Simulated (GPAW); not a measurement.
Runs of GPAW 26.7.0 on CuTe. It takes space group Pm-3m (No. 221, cubic). The conventional cell has a = 3.475 Å, b = 3.475 Å, c = 3.475 Å, α = 90.00°, β = 90.00°, γ = 90.00°. Cu (site symmetry m-3m) is surrounded by 8 Te at 3.01 Å. Te (site symmetry m-3m) is surrounded by 8 Cu at 3.01 Å. The cell comes from a database or a generator and needn't be the stable form of this composition.

```csv
level,potentials or basis,spin,U,fixed moment (μB),gap on the mesh (eV),pressure (GPa),moment (μB)
PBEsol+U,"PAW data sets generated in the run's folder for this functional, pw","collinear, ferromagnetic start",Cu d U = 5 eV,-,none,(a),0.00
PBE+U,"GPAW PAW data sets (gpaw-data 1.2.1), pw","collinear, ferromagnetic start",Cu d U = 8 eV,1.0,-,1.4,1.00
PBE+U,"GPAW PAW data sets (gpaw-data 1.2.1), pw","collinear, random start",Cu d U = 5 eV,-,none,(b),0.00
PBE+U,"GPAW PAW data sets (gpaw-data 1.2.1), pw","collinear, random start",Cu d U = 8 eV,-,none,0.5,0.00
PBEsol+U,"PAW data sets generated in the run's folder for this functional, pw","collinear, ferromagnetic start",Cu d U = 8 eV,3.0,-,6.5,3.00
```

Alike in all rows: task single point; cell as given; k mesh 6 × 6 × 6; cutoff (eV) 600; smearing gaussian 0.05 eV.

Fill in the values left out.

(a) -4.1; (b) -0.1.

Caveats: with these Cu and Au data sets, volumes or pressures lay over 1.5 % or 2 GPa off other programs in two to four cells of ten; the U is typed as a test and isn't derived for this compound; the total moment is fixed, so each spin has its own Fermi level (some runs); a cell with one magnetic atom can't hold antiferromagnetic order, which such compounds often take (some runs).

A k mesh can miss the band edges, and the runs leave out spin-orbit coupling on Te.

A gap of «none» marks a metal or a gap under the smearing width.

Wall times with 2 atoms in the input: PBE+U single point (3 runs), 9.3 to 9.5 s each; PBEsol+U single point (2 runs), 13 to 16 s each. They ran on one thread of Intel Xeon 6975P-C (Granite Rapids). Each time covers all that its run computed. The hosts were shared with other jobs, which can slow a run.
